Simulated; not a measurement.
Input and command of a calculation (plane waves; scalar-relativistic PAW potentials unless the input names others):

```yaml
crystal:
  lattice:
    - [3.9765775028, 0.0, 0.0]
    - [0.0, 3.9765775028, 0.0]
    - [0.0, 0.0, 3.9765775028]
  atoms:
    - { symbol: Ag, position: [0.0, 0.5, 0.5], spin: 2.0 }
    - { symbol: Ag, position: [0.5, 0.0, 0.5] }
    - { symbol: Ag, position: [0.5, 0.5, 0.0] }
    - { symbol: O, position: [0.0, 0.0, 0.0] }
basis:
  ecutwfc: 420
kpoints:
  mp_grid: { grid: [12, 12, 12] }
hamiltonian:
  xc: pbe
scf:
  occupations: { method: gaussian, width: 0.1 }
  max_iter: 60
output:
  forces: true
  eigenvalues: true
  stress: true
```

```bash
dft run input.yaml --threads 1 --pin off --max-ram 2560MiB --backend cpu --events-out ev --progress --plain --runs-dir out
```

Will this input run?

The program refuses it, because of a moment without spin polarisation (crystal.atoms[0].spin: not typed → 2.0). Without that key it is accepted.

Abridged log:
```
Error: inconsistent input (magnetization.spin_polarized): false but per-atom `spin:`, `per_species`, `initial_magnetization`, `magnetic_field`, or `spin_locking` is set
```